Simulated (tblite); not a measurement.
## PbF$_{2}$: one setting at a time in tblite

Simulated with tblite 0.8.0. This is a test of settings. The cell was built from a prototype and was relaxed with r2SCAN in plane waves (unnamed code). Not every such cell is a known phase. All runs are without spin polarisation.

The symmetry is Fm-3m (No. 225, cubic); conventional cell a = 5.921 Å, 17.30 Å³ an atom. Pb has 8 F at 2.56 Å; F has 4 Pb at 2.56 Å.

The base run uses GFN1-xTB on a cluster of 96 atoms.

```python
import json
from ase import Atoms
from ase.build import make_supercell
from ase.units import Bohr, GPa, Hartree
from tblite.interface import Calculator

atoms = Atoms(['Pb', 'F', 'F'],
              cell=[[0.0, 2.96043889, 2.96043889], [2.96043889, 0.0, 2.96043889], [2.96043889, 2.96043889, 0.0]],
              scaled_positions=[[0.0, 0.0, 0.0], [0.25, 0.25, 0.25], [0.75, 0.75, 0.75]],
              pbc=True)
cluster = make_supercell(atoms, [[-2, 2, 2], [2, -2, 2], [2, 2, -2]])
calc = Calculator('GFN1-xTB', cluster.numbers, cluster.positions / Bohr, lattice=cluster.cell[:] / Bohr, periodic=cluster.pbc)
calc.set('temperature', 0.02 / Hartree)
calc.set('max-iter', 150)
res = calc.singlepoint()
levels = res.get('orbital-energies') * Hartree
nv = round(res.get('orbital-occupations').sum() / 2)
cells = len(cluster) // len(atoms)
out = {'energy_per_cell': res.get('energy') * Hartree / cells, 'homo': levels[nv - 1], 'lumo': levels[nv],
       'stress': (-res.get('virial') * Hartree / cluster.get_volume() / GPa).tolist(), 'charges': res.get('charges')[:len(atoms)].tolist(), 'electrons': 2 * nv / cells}
json.dump(out, open('results.json', 'w'))
for key, value in out.items():
    print(key, value)
```

Command: `python run.py`. It took 2.4 s on 1 thread of Arm Neoverse V1, with other jobs on the host, peak memory 0.11 GiB.

It converged with a gap of 3.61 eV and a pressure of -7.92 GPa (positive in compression). xTB was fitted to molecules, so gaps, charges and pressures of solids can be far off.

Each further run moved one setting: accuracy (scale of the thresholds); mixer-damping (damping of the charge mixer); temperature (electronic temperature in eV); cluster (size of the cluster in conventional cells). Changes are from the base run, which isn't itself converged in every setting; energies of another Hamiltonian, functional, basis or charge aren't compared, and those at a high electronic temperature are mostly its entropy term.

```csv
setting,how it ended,gap change (eV),energy change (meV/atom),pressure change (GPa),time (s)
accuracy = 10.0,converged,0.00,0.0,0.00,2.2
mixer-damping = 0.1,converged,0.00,0.0,0.00,2.6
temperature = 0.3,converged,0.00,-0.3,0.02,2.4
mixer-damping = 1.0 (poor on purpose),converged,0.00,0.0,0.00,2.6
cluster = 1x1x1 (poor on purpose),converged,-0.35,133.4,1.39,0.9
```

accuracy = 10.0 changes nothing that matters here. mixer-damping = 0.1 changes nothing that matters here. temperature = 0.3 changes nothing that matters here. mixer-damping = 1.0 changes nothing that matters here.

Spin-orbit coupling is left out; in compounds of Pb, Bi, Tl or Hg it can lower a gap by up to about 1 eV, split its edges or invert the bands.
